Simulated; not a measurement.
All numbers below come from DFT PBE, scalar-relativistic, plane waves, PAW. Settings: cutoff 420 eV, Γ-centred meshes spaced at most about 0.3 Å⁻¹, and about 0.25 Å⁻¹ or finer for metals (2π included), Gaussian smearing. No spin polarisation in the final relaxations.

These are static total energies at zero pressure. All come from trial cells, and lower structures may exist.

**Question.** Order these relaxed structures of TaRu5 by energy, lowest first, with the energy over the lowest of them.
A.

```
CELL_PARAMETERS angstrom
4.78823 0.00000 0.00000
-2.39412 4.14673 0.00000
0.00000 0.00000 4.37481
ATOMIC_POSITIONS crystal
Ta 0.00000 0.00000 0.50000
Ru 0.00000 0.65379 0.00000
Ru 0.65379 0.00000 0.00000
Ru 0.34621 0.34621 0.00000
Ru 0.33333 0.66667 0.50000
Ru 0.66667 0.33333 0.50000
```

B.

```
CELL_PARAMETERS angstrom
2.74193 0.00000 0.00000
0.00000 2.74193 0.00000
0.00000 0.00000 11.62614
ATOMIC_POSITIONS crystal
Ta 0.00000 0.00000 0.00000
Ru 0.00000 0.00000 0.66451
Ru 0.50000 0.50000 0.81862
Ru 0.50000 0.50000 0.18138
Ru 0.00000 0.00000 0.33549
Ru 0.50000 0.50000 0.50000
```

**Answer.** A (0 meV/atom), B (144 meV/atom). Forms: A Ta and Ru ordered on hcp sites, P-62m; B Ta and Ru ordered on fcc sites, P4/mmm. Counting all near atoms (those within 1.25 times the shortest distance at each site): A has Ta 12, Ru 12; B has Ta 12, Ru 12.

These runs have no spin–orbit coupling, which can matter for Ta. Cells relaxed within their symmetry can be saddle points. Some candidate types were left out of the draw beforehand, so a known form may be missing.

Run times: of two of the runs behind this (PBE cell relaxation; inputs of 6 atoms), the shorter took 2.5 min of wall time and the longer 3.9 min, on one thread of AMD EPYC 7R43 (Zen 3). Launch command: `dft run input.yaml --threads 1 --pin off --max-ram 2560MiB --backend cpu --events-out ev --progress --plain --runs-dir out`. The hosts were shared with other jobs. The program was a development build.
